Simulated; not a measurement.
## Structure search for WBrF4

Theory: DFT PBE, scalar-relativistic, plane waves, PAW. All cells share a 420 eV cutoff and Γ-centred k meshes spaced at most about 0.3 Å⁻¹ (about 0.25 or finer for metals, 2π included). Spin is collinear in cells that carry moments; the others ran without spin or lost their moments.

The zero of energy is the elements' standard structures at the same level (F₂ as a molecule); no fitted shifts are applied. The references include crystalline Br.

All energies are static (0 K, no zero-point motion). The comparison covers the computed candidates alone. No dispersion correction is applied, so the spacing and binding between layers, chains or molecules are poorly described (Cmmm, P4/mmm, F-43m at 26.2 Å³/atom), and this can change margins and order among such cells. These runs have no spin–orbit coupling, which can matter for W. In Cmmm an odd number of electrons in the primitive cell allows no gap without spin; a larger cell or a magnetic state could open one. A magnetic state wasn't ruled out in cells without spin, among them Cmmm. The reference form of Br is held partly by dispersion forces, which this level lacks. Another magnetic order may lie lower.

Invented guesses were relaxed alike, and ends that match in structure, energy and magnetic state were merged. ΔE counts from the first row. Coordination counts Br or F atoms around W (for each partner element, those within 1.25 times its shortest distance or 1.15 times the sum of covalent radii, where it is the nearest in units of that sum or under 1.3; a plus sign parts groups by distance over the sum of covalent radii; the shortest distance is added where it exceeds 1.18 times the sum of covalent radii). The ends were matched against large subsets of the Crystallography Open Database and the Materials Project, so a missing match doesn't prove that a structure is unreported.

| # | reached from | type and space group | atoms | Å³/atom | coordination | ΔE (meV/atom) | gap on mesh (eV) | moments | in databases |
| --- | --- | --- | --- | --- | --- | --- | --- | --- | --- |
| 1 | TiSnO4 type (Cmmm) | Cmmm (No. 65) | 6 | 26.8 | W 6 | 0 | 0.00 | none | no match |
| 2 | YHoC4 type (P4/mmm) | P4/mmm (No. 123) | 6 | 15.4 | W 2 | 839 | 0.00 | parallel, 0.5 μB | no match |
| 3 | MnCoSn4 type (I422) | I422 (No. 97) | 6 | 13.9 | W 2+8 | 1116 | 0.00 | parallel, 1.3 μB, with smaller opposite ones on Br | no match |
| 4 | MgInCu4 type (F-43m) | F-43m (No. 216) | 6 | 11.0 | W 4+12 | 1594 | 0.00 | parallel, 1.0 μB | no match |
| 5 | TlClO4 type (F-43m) | F-43m (No. 216) | 6 | 26.2 | W 6 from 4.3 Å | 2596 | 0.00 | opposed, unequal moments (W +4.2, Br -0.5, F -0.2 μB) | no match |

The lowest: Space group Cmmm (No. 65), orthorhombic, a = 9.346 Å, b = 10.391 Å, c = 3.307 Å. Around W lie 2 F at 1.83 Å and 4 F at 2.04 Å; Br has 2 Br at 3.31 Å, 2 F at 3.47 Å and 4 F at 3.75 Å; F on a site of symmetry 2mm is surrounded by 2 W at 2.04 Å, 1 F at 2.41 Å, 4 F at 2.74 Å, 2 F at 3.31 Å and 1 Br at 3.47 Å; F on a site of symmetry m2m has 1 W at 1.83 Å, 4 F at 2.74 Å, 2 F at 3.31 Å, 1 F at 3.65 Å and 2 Br at 3.75 Å. Its energy over the elements is −1.72 eV/atom. A negative formation energy is needed for stability but isn't enough: competing phases decide. An observed structure of this formula, if there is one, may be missing.

```
W Br F
1.0
     4.67305   -5.19555    0.00000
     4.67305    5.19555    0.00000
     0.00000    0.00000    3.30689
W Br F
1 1 4
Direct
  0.00000 0.00000 0.00000
  0.50000 0.50000 0.50000
  0.12871 0.12871 0.50000
  0.87129 0.87129 0.50000
  0.82423 0.17577 0.00000
  0.17577 0.82423 0.00000
```

The second: Space group P4/mmm (No. 123), tetragonal, a = 3.702 Å, c = 6.724 Å. W is surrounded by 2 F at 1.81 Å; around Br lie 2 F at 2.06 Å; around F on its first site lies 1 Br at 2.06 Å; F on its second site has 1 W at 1.81 Å. Counting Br or F atoms around W, the first has W 6 and the second has W 2. Cells relaxed within their symmetry can be saddle points.

```xyz
6
Lattice="3.7018 0.0000 0.0000 0.0000 3.7018 0.0000 0.0000 0.0000 6.7235" Properties=species:S:1:pos:R:3 pbc="T T T"
W     1.8509    1.8509    3.3618
Br    0.0000    0.0000    0.0000
F     0.0000    0.0000    4.6677
F     1.8509    1.8509    1.5477
F     1.8509    1.8509    5.1758
F     0.0000    0.0000    2.0559
```

Some types were kept out of the candidates beforehand, so the set may lack a known form.
